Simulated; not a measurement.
# NaLaS2: the cell at several levels of theory

One table from this session's results is given with a row withheld; the runs are named, their logs left out.

Program: an electronic-structure code. PAW datasets, plane waves, zero pressure. No spin polarisation and no zero-point or thermal motion; the cell was built from a prototype and may be hypothetical.

## The structure to begin with

Space group P4/mmm (No. 123), tetragonal; a = 4.198 Å, c = 5.937 Å in the conventional setting, 26.15 Å³ an atom. Na has 6 S at 2.97 Å; S has 4 La at 2.97 Å and 2 Na at 2.97 Å; La has 6 S at 2.97 Å; S has 4 Na at 2.97 Å and 2 La at 2.97 Å.

Coordinates:

```cif
data_structure
_symmetry_space_group_name_H-M 'P4/mmm'
_symmetry_Int_Tables_number 123
_cell_length_a 4.1979
_cell_length_b 4.1979
_cell_length_c 5.9367
_cell_angle_alpha 90.000
_cell_angle_beta 90.000
_cell_angle_gamma 90.000
_cell_volume 104.62
loop_
_atom_site_label
_atom_site_type_symbol
_atom_site_symmetry_multiplicity
_atom_site_Wyckoff_symbol
_atom_site_fract_x
_atom_site_fract_y
_atom_site_fract_z
_atom_site_occupancy
Na1 Na 1 a 0.00000 0.00000 0.00000 1
S1 S 1 b 0.00000 0.00000 0.50000 1
La1 La 1 d 0.50000 0.50000 0.50000 1
S2 S 1 c 0.50000 0.50000 0.00000 1
```

The first run:

Contents of input.yaml:

```yaml
crystal:
  lattice:
    - [4.1978673928, 0.0, 0.0]
    - [0.0, 4.1978673928, 0.0]
    - [0.0, 0.0, 5.936681]
  atoms:
    - { symbol: Na, position: [0.0, 0.0, 0.0] }
    - { symbol: S, position: [0.0, 0.0, 0.5] }
    - { symbol: La, position: [0.5, 0.5, 0.5] }
    - { symbol: S, position: [0.5, 0.5, 0.0] }
kpoints:
  mp_grid: { grid: [6, 6, 4] }
hamiltonian:
  xc: pbe
scf:
  occupations: { method: fermi_dirac, width: 0.02 }
relax:
  f_tol: 0.005
  cell: {}
```

Launch:

```
dft run input.yaml --threads 2 --pin off --max-ram 2211MiB --backend cpu --events-out ev --progress --plain --runs-dir out
```

Steps of the session up to this table: PBE: cell and atoms; r2SCAN: cell and atoms; PBEsol: cell and atoms; LDA: cell and atoms; Relaxation with HSE06.

One table of the session follows, with a row left open; its other results are not shown here.

```
 level  a (Å)  c (Å)  volume (Å³/atom)
   PBE  4.206  5.659            25.031
r2SCAN      ?      ?                 ?
PBEsol  4.148  5.607            24.117
   LDA  4.106  5.564            23.448
 HSE06  4.190  5.641            24.760
```

Q: Estimate the row for r2SCAN from the others.

**Answer.** a (Å): 4.196; c (Å): 5.653; volume (Å³/atom): 24.888. In the column «a (Å)» it lies between HSE06 (4.190) and PBE (4.206).

What this shows: The first relaxation changed the volume by -4.3 % from the start. LDA gives the smallest cell and PBE the largest; they differ by 6.8 % in volume, a mean of 2.2 % in length. The meshes differ: PBE 6×6×4, r2SCAN 6×6×4, PBEsol 6×6×4, LDA 6×6×4, HSE06 4×4×4.

Wall time of the runs with 4 atoms in the input: PBE relaxation, 7.1 s; LDA relaxation, 7.8 s; PBEsol relaxation, 7.9 s; r2SCAN relaxation, 14 s; HSE06 relaxation, 92 s. They ran on 2 threads of Arm Neoverse V2. The times give a sense of scale, and aren't a controlled comparison. The hosts were shared, and the program was a development build.
